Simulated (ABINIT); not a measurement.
Here is an ABINIT 10.8.3 (patched build) calculation.

The input run.abi:

```
# Datasets: ground state, then fixed potential
ndtset 2

# Pseudopotentials
pp_dirpath "./"
pseudos "Co.GGA_PBE-JTH.xml, P.GGA_PBE-JTH.xml"

# Structure
acell 3*1.0
rprim
     5.1761677252     0.0000000000     0.0000000000
     0.0000000000     5.1761677252     0.0000000000
     0.0000000000     0.0000000000     5.5943830139
ntypat 2
znucl 27 15
natom 2
typat 1 2
xred
     0.0000000000     0.0000000000     0.0000000000
     0.5000000000     0.5000000000     0.5000000000

# Plane-wave basis
ecut 26.0
pawecutdg 48.0

# Exchange and correlation
ixc 7

# Bands and occupations
occopt 3
tsmear 0.00183747

# Spin
nsppol 2
spinat
     0.0000000000     0.0000000000     2.0000000000
     0.0000000000     0.0000000000     0.0000000000

# DFT+U
usepawu 1
lpawu 2 -1
upawu 4.0 0.0 eV
jpawu 0.0 0.0 eV

# SCF cycle
nstep 100

# Output
iomode 3
prtwf 0
prteig 0
prtebands 0
enunit 2
prtvol 2
prtden1 1
prtvha1 1
prtvclmb1 1
prtpot1 1

# Dataset 1
kptopt1 1
ngkpt1 6 6 5
nshiftk1 1
shiftk1 0.0 0.0 0.0
nband1 16
tolvrs1 1.0e-9

# Dataset 2: density of states
iscf2 -3
getden2 1
nband2 20
nbdbuf2 4
tolwfr2 1.0e-10
kptopt2 1
ngkpt2 8 8 7
nshiftk2 1
shiftk2 0.0 0.0 0.0
prtdos2 3
dosdeltae2 0.02 eV
natsph 2
iatsph 1 2
```

Potentials or basis: JTH PAW PBE v2.0.

The run is started by

```sh
$ abinit run.abi > log 2>&1
```

(1) Predict the pressure.

(2) Estimate the site moments.

Answers

(1) -7.7 GPa.

(2) Co +1.02; P -0.00 μB.

Caveat: the k mesh is coarse (spacing up to 0.42 Å⁻¹), so the values aren't converged; the PAW data sets were made with another functional, which shifts forces and pressure a little; a cell with one magnetic atom can't hold antiferromagnetic order, which such compounds often take; the U is typed as a test and isn't derived for this compound.

The ABINIT run behind this (2 atoms in its input) took 1.9 min of wall time on one thread of Intel Xeon 6975P-C (Granite Rapids). The host was shared, so the time is rough.
